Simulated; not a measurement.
# CoSi (CsCl type): the cost of one run

Program: an electronic-structure code. Level of theory: DFT r²SCAN, with the methods named in each step. These are calculated values, not measurements.

## (1) The starting structure

The structure is cubic, space group Pm-3m (No. 221). Conventional cell: a = 2.763 Å, b = 2.763 Å, c = 2.763 Å, α = 90.00°, β = 90.00°, γ = 90.00°. Around Co (site symmetry m-3m) lie 8 Si at 2.39 Å. Around Si (site symmetry m-3m) lie 8 Co at 2.39 Å.

Structure file:

```
Co Si
1.0
     2.76252    0.00000    0.00000
     0.00000    2.76252    0.00000
     0.00000    0.00000    2.76252
Co Si
1 1
Direct
  0.00000 0.00000 0.00000
  0.50000 0.50000 0.50000
```

Whether this phase is the stable one at these pressures isn't tested.

Atoms are numbered in the order of the input: Co1, Si2.

## (2) The reference volume, LAPW

Contents of input.yaml:

```yaml
crystal:
  lattice:
    - [2.762515891, 0.0, 0.0]
    - [0.0, 2.762515891, 0.0]
    - [0.0, 0.0, 2.762515891]
  atoms:
    - { symbol: Co, position: [0.0, 0.0, 0.0], spin: 1.7 }
    - { symbol: Si, position: [0.5, 0.5, 0.5] }
magnetization:
  spin_polarized: true
kpoints:
  mp_grid: { grid: [14, 14, 14] }
  band_path:
    path:
      - [0.0, 0.0, 0.0]
      - [0.0, 0.5, 0.0]
      - [0.5, 0.5, 0.0]
      - [0.0, 0.0, 0.0]
      - [0.5, 0.5, 0.5]
      - [0.0, 0.5, 0.0]
      - [0.5, 0.5, 0.5]
      - [0.5, 0.5, 0.0]
    npoints: 14
scf:
  occupations: { method: fermi_dirac, width: 0.05 }
hamiltonian:
  xc: r2scan
  pseudopotentials: { kind: all_electron, lapw: { basis_error: 0.001 } }
output:
  forces: true
  stress: true
  eigenvalues: true
  populations: true
  dos: { projected: true, de: 0.2, e_range: [-14, 8] }
```

Launch:

```sh
$ dft run input.yaml --threads 1 --pin off --max-ram 3072MiB --backend cpu --events-out ev --progress --plain --runs-dir out
```

**Question.** How long does this run take on 1 thread of Arm Neoverse V1, shared host, and how much memory does it need?

About 75 s, with a peak of 0.69 GiB.
